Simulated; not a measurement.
# Stability checks on a candidate for Au2S

The cell was relaxed from a distorted copy of a database structure.

Method: DFT PBE, scalar-relativistic, plane waves, PAW. Plane waves to 420 eV, a 6×6×6 mesh through Γ for the 6-atom cell and 0.02 eV Gaussian smearing; no spin polarisation.

Space group Pn-3m:1 (No. 224). a = 5.329 Å, b = 5.329 Å, c = 5.329 Å, α = 90.00°, β = 90.00°, γ = 90.00°
```tsv
atom	site	symmetry	x	y	z
S	2a	-43m	0.0000	0.0000	0.0000
Au	4b	.-3m	0.2500	0.2500	0.2500
```

The zero of energy is the elements' standard structures at the same level; no fitted shifts are applied.

**Question.** These tests were run: energy against the elements; random kick, then relaxation without symmetry; phonons at Γ. What do they show?

**Answer.**

```csv
test,result
energy against the elements,−0.095 eV/atom
"random kick, then relaxation without symmetry",returns
phonons at Γ,lowest optical mode 30 cm⁻¹
```

It fails none of these tests. Competing phases weren't compared here. Phonons away from Γ weren't computed.

These runs have no spin–orbit coupling, which can matter for Au. The reference form of S is held partly by dispersion forces, which this level lacks. The kick test ran on a coarse mesh. The run for the phonons used a 6×6×6 k mesh.

Wall times, where recorded: PBE single point (6 atoms), 4.1 s; PBE cell relaxation (2 runs, 6 atoms), 15 to 25 s each; PBE phonon run, 4.9 min. They ran on one thread of Intel Xeon at 2.7 GHz. Each time covers all that its run computed. The hosts were shared, so the times are rough. The program was a development build.
